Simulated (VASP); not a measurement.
Crystal: NiSe2.

```
CELL_PARAMETERS angstrom
0.00000 2.94802 2.94802
2.94802 0.00000 2.94802
2.94802 2.94802 0.00000
ATOMIC_POSITIONS crystal
Ni 0.00000 0.00000 0.00000
Se 0.25000 0.25000 0.25000
Se 0.75000 0.75000 0.75000
```

The cell comes from a database or a generator and needn't be the stable form of this composition.

Base run:

- Program: VASP 6.6.1
- Functional: PBE
- Potentials or basis: VASP PAW PBE potentials, release 64 (Ni, Se)
- Cutoff: 520 eV
- k mesh: 6 × 6 × 6
- Occupations: gaussian, width 0.05 eV
- Spin: collinear spin, random start
- Starting moments: [-1.02, 0.0, 0.0] μB
- Hubbard terms: Ni d U = 8 eV

Its results: band gap on the k mesh none (metal or under the smearing width); pressure 4.9 GPa; net moment -0.86 μB per cell; site moments Ni -0.76; Se -0.04 μB.

**Question.** The run is repeated on the same cell with these changes: hubbard terms from Ni d U = 8 eV to Ni d U = 3 eV; moments at the start from [-1.02, 0.0, 0.0] to [0.77, 0.0, 0.0]. What comes out?

**Answer.** Band gap on the k mesh none (metal or under the smearing width); pressure 6.8 GPa; net moment 0.72 μB per cell; site moments Ni +0.57; Se +0.06 μB.

Caveats: a cell with one magnetic atom can't hold antiferromagnetic order, which such compounds often take.

Run times: of two timed runs behind this (PBE+U single point; inputs of 3 atoms), the shorter needed 82 s of wall time and the longer 86 s, on one MPI rank of AMD EPYC 7571. Launch command: `mpirun -np 1 vasp_std > vasp.out`. The hosts were shared, so the times are rough.
